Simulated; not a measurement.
# Structure relaxation of PI2

The calculation used an electronic-structure code, DFT PBE, scalar-relativistic, plane waves, PAW.

The start puts PI2 on the Cu2Sb structure type (P4/nmm, No. 129), with P in place of Sb, I in place of Cu, at a guessed volume.

Input of the last, converged step (default PAW datasets):

```yaml
crystal:
  lattice:
    - [5.8613907076, 0.0, 0.0]
    - [0.0, 5.8613907076, 0.0]
    - [0.0, 0.0, 8.2979064521]
  atoms:
    - { symbol: P, position: [0.0, 0.5, 0.9596481342] }
    - { symbol: P, position: [0.5, 0.0, 0.0403518658] }
    - { symbol: I, position: [0.0, 0.0, 0.0] }
    - { symbol: I, position: [0.5, 0.5, 0.0] }
    - { symbol: I, position: [0.0, 0.5, 0.6647981238] }
    - { symbol: I, position: [0.5, 0.0, 0.3352018762] }
basis:
  ecutwfc: 420
kpoints:
  mp_grid: { grid: [6, 6, 6] }
hamiltonian:
  xc: pbe
scf:
  occupations: { method: gaussian, width: 0.1 }
output:
  forces: true
  stress: true
  eigenvalues: true
  write_density: true
  write_potential: true
  elf: true
  volumetric_format: npy
relax:
  adjacent_minimum: "off"
  f_tol: 0.01
  max_steps: 80
  cell: { stress_tol: 0.05 }
```

Launched as:

```bash
dft run input.yaml --threads 1 --pin off --max-ram 2560MiB --backend cpu --events-out ev --progress --plain --runs-dir out
```

It took 4.2 min on 1 thread of Arm Neoverse V1, on a shared host, peak memory 0.7 GiB.

End of the output:

```
SCF converged after 6 iterations
Free energy (F): -31561.823094 eV
Harris-Foulkes:  -31561.823094 eV  (|F-HF|=1.09e-11)
Internal energy: -31561.805877 eV  (E = F + TS)
E sigma→0 (E₀):  -31561.814486 eV
Entropy (-TS):   -0.017216 eV (-2.869 meV/atom)
Fermi energy:    3.205255 eV
--- Per-component energies (eV) ---
  E_band       = -1783.843984
  E_kinetic    = 886.761616
  E_local      = -10647.194367  (includes V_loc(G=0)·N_el)
  E_nonlocal   = -298.494204
  E_hartree    = 5288.512651
  E_xc         = -629.911946
  E_vxc        = -628.626503  (∫ρ·V_xc dr)
  E_paw        = -20399.055891  (= ΣΔE_a)
  E_vpaw       = -1673.315513  (= ΣTr[D̂ρ^β])
  E_aug_tail   = -0.000053  (compensation charges beyond the density's cutoff)
  E_ewald      = -5762.423683
  E_smearing   = -0.017216  (= −TS)
  E_closure    = 0.000000  (closes the sum)
  Σ components = -31561.823094   (vs F -31561.823094, Δ=0.00e0)
--- Forces (eV/Å), atoms counted from 1 ---
  atom   1  P      0.00000000     0.00000000    -0.00521084
  atom   2  P      0.00000000     0.00000000     0.00521084
  atom   3  I      0.00000000     0.00000000     0.00000000
  atom   4  I      0.00000000     0.00000000     0.00000000
  atom   5  I      0.00000000     0.00000000     0.00530857
  atom   6  I      0.00000000     0.00000000    -0.00530857
  max |Σ_I F_I| component: 8.67e-19 eV/Å
--- Stress (GPa, compression-positive) ---
       -0.000134       0.000000       0.000000
        0.000000      -0.000134       0.000000
        0.000000       0.000000      -0.015574
  P = ⅓ Tr σ = -0.0053 GPa (-0.053 kbar)
--- Relaxed structure (6 steps of the walk, 5 accepted, 1 SCFs on fresh bases) ---
  F+E_penalty+E_count = -31561.82309373 eV   max|allowed force component| = 5.309e-3 eV/Å   (the final SCF, on the basis selected at the relaxed cell)
  cell:  # Å, volume = 282.4659 Å³
    - [5.858854, 0.000000, 0.0]
    - [0.000000, 5.858854, 0.0]
    - [0.0, 0.0, 8.228878]
  atoms:
    - { symbol: P, position: [0.000000, 0.5, 0.958385] }
    - { symbol: P, position: [0.5, 0.000000, 0.041615] }
    - { symbol: I, position: [0.000000, 0.000000, 0.000000] }
    - { symbol: I, position: [0.5, 0.5, 0.000000] }
    - { symbol: I, position: [0.000000, 0.5, 0.661337] }
    - { symbol: I, position: [0.5, 0.000000, 0.338663] }
```

Absolute energies hang on the potentials; compare differences alone.

The result has space group P4/nmm (No. 129). P is coordinated by 1 I at 2.44 Å and 4 I at 2.95 Å; I on Wyckoff site a (2 atoms of the primitive cell) has 4 P at 2.95 Å; I on Wyckoff site c (2 atoms of the primitive cell) has 1 P at 2.44 Å.

Against the elements it lies at 0.19 eV/atom. Formation energies are uncorrected and refer to the elements' standard structures at the same level.

The k mesh leaves about 4 meV/atom of noise in metals. Weakly bound directions are ill-defined at this level, which has no dispersion term. Spin–orbit coupling is left out.

Symmetry constrained the relaxation, so the result can be a saddle point.